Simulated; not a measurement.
MgZnO2, ordered on the rocksalt lattice (R-3m) with 4 atoms a cell, relaxed with r2SCAN. It is trigonal, R-3m (No. 166); a = 3.001 Å, c = 14.625 Å in the conventional setting, 9.50 Å³ an atom. Mg has 6 O at 2.10 Å; Zn has 6 O at 2.14 Å; O has 3 Mg at 2.10 Å and 3 Zn at 2.14 Å.

```cif
data_structure
_symmetry_space_group_name_H-M 'P 1'
_symmetry_Int_Tables_number 1
_cell_length_a 5.1737
_cell_length_b 5.1737
_cell_length_c 5.1737
_cell_angle_alpha 33.716
_cell_angle_beta 33.716
_cell_angle_gamma 33.716
_cell_volume 38.01
loop_
_atom_site_label
_atom_site_type_symbol
_atom_site_fract_x
_atom_site_fract_y
_atom_site_fract_z
_atom_site_occupancy
Mg1 Mg 0.00000 0.00000 0.00000 1
Zn1 Zn 0.50000 0.50000 0.50000 1
O1 O 0.25225 0.25225 0.25225 1
O2 O 0.74775 0.74775 0.74775 1
```

The questions ask for values computed with an electronic-structure code on this geometry. No spin polarisation and no zero-point or thermal motion; the cell was built from a prototype and may be hypothetical.

Q: Is there a gap with PBE, and of what kind?

A: The PBE gap is indirect, 2.68 eV (T to Γ), below the direct gap of 3.00 eV at Γ.

Q: Estimate the gap with HSE06 on 6×6×6.

A: With HSE06 the valence top lies at T and the conduction bottom at Γ, 4.47 eV higher; the smallest vertical gap, at Γ, is 4.84 eV. The gap differs by +1.79 eV from PBE's.

Q: What does PBE0 give for the gap (6×6×6 mesh)?

A: The PBE0 gap is indirect, 5.19 eV (T to Γ), below the direct gap of 5.57 eV at Γ. The gap differs by +2.51 eV from PBE's.

Q: Roughly how does the cost of the PBE0 run (6×6×6) compare with r2SCAN's (10×10×10)?

A: About 12 times as much (5 core-minutes against 26 core-seconds, on 2 threads of Arm Neoverse N1 (shared host)).

Q: How do the levels compare, in gap and in cost?

A: r2SCAN covers 39 % of the step from PBE to HSE06, while HSE06 needs about 13 times r2SCAN's cost (on a coarser mesh). Among these functionals the gap stays indirect.
